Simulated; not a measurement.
These are results of an electronic-structure code, DFT PBE, scalar-relativistic, plane waves, PAW, not measurements. The screen uses 420 eV, coarse Γ-centred meshes (up to 0.6 Å⁻¹ on the start cell), Gaussian smearing of 0.2 eV, tolerances of 0.08 eV/Å and 0.8 GPa and 16 steps at most, with the symmetry of each start kept. No spin polarisation. Energies are free energies per atom, good to about 0.1 eV/atom between metallic cells, end volumes are rough, and groups of ends are read at 0.1 Å.

Two unrelaxed guesses for Al2W3:

A.

```
Al W
1.0
     3.71809    0.00000    0.00000
     0.00000    3.71809    0.00000
     0.00000    0.00000    5.47630
Al W
2 3
Direct
  0.00000 0.00000 0.72113
  0.50000 0.50000 0.28981
  0.50000 0.00000 0.99346
  0.00000 0.50000 0.99346
  0.00000 0.00000 0.27214
```

B.

```
Al W
1.0
     3.70878    0.00000    0.00000
     0.00000    3.70878    0.00000
     0.00000    0.00000    5.89174
Al W
2 3
Cartesian
  1.8544 1.8544 2.0650
  0.0000 0.0000 2.2407
  1.8544 0.0000 1.0018
  0.0000 1.8544 1.0018
  1.8544 1.8544 4.2201
```

Problem. Compare their energies before and after the relaxation.

Solution. As given, A is lower by 1.60 eV/atom. Relaxed, both fall into the same structure. A goes from P4mm at 15.1 Å³/atom to P4mm at 18.9 Å³/atom and gains 1.19 eV/atom. B goes from P4mm at 16.2 Å³/atom to P4mm at 18.8 Å³/atom and gains 2.80 eV/atom. The closest pair in A goes from Al–W at 2.38 Å to W–W at 2.61 Å. The closest pair in B goes from Al–W at 2.14 Å to W–W at 2.61 Å. At the end, in A: Al on its first site has 1 W at 2.64 Å and 4 W at 2.82 Å; Al on its second site is surrounded by 4 W at 2.62 Å and 4 W at 3.04 Å; W on a site of symmetry 2mm has 4 W at 2.61 Å, 2 Al at 2.82 Å, 2 W at 2.85 Å and 2 Al at 3.04 Å; 1 more site not described. The lowest end among all the guesses of this search lies 0.66 eV/atom under the better of the two.

Spin–orbit coupling, which can matter for W, is left out.

Of two of the runs behind this (PBE cell relaxation; inputs of 5 atoms), the shorter took 47 s of wall time and the longer 52 s, on one thread of Intel Xeon Platinum 8259CL (Skylake/Cascade Lake). Launch command: `dft run input.yaml --threads 1 --pin off --max-ram 2560MiB --backend cpu --events-out ev --progress --plain --runs-dir out`. The hosts were shared with other jobs. The program was a development build.
